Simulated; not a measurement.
## Structure optimisation: cobalt, diamond

These are results of DFT, revPBE, plane waves (420 eV) with PAW, scalar-relativistic, not measurements. The PAW files were generated under PBE, with cores re-solved for the functional.

k-point mesh 11×11×11, Fermi-Dirac smearing 0.05 eV, starting moments 1.70, -1.70 μB. Cell and atoms relax.

Starting structure:

```
CELL_PARAMETERS angstrom
0.00000 2.46343 2.46343
2.46343 0.00000 2.46343
2.46343 2.46343 0.00000
ATOMIC_POSITIONS crystal
Co 0.12500 0.12500 0.12500
Co 0.87500 0.87500 0.87500
```

Question: What cell does the relaxation end in?

Answer: Fd-3m (spin ignored) with a = 5.121 Å; 16.79 Å³ per atom against 14.95 at the start (12.3 %).

Question: How much energy does the relaxation gain?

Answer: 88.6 meV per atom.

Question: Which magnetic state does it end in?

Answer: ferromagnetic, net 1.75 μB per atom; moments -1.78 ×2 μB.

Run time: the revPBE relaxation behind this (2 atoms in its input) took 30 s of wall time on 2 threads of Intel Xeon 6975P-C (Granite Rapids). The host was shared with other jobs. The program was a development build.
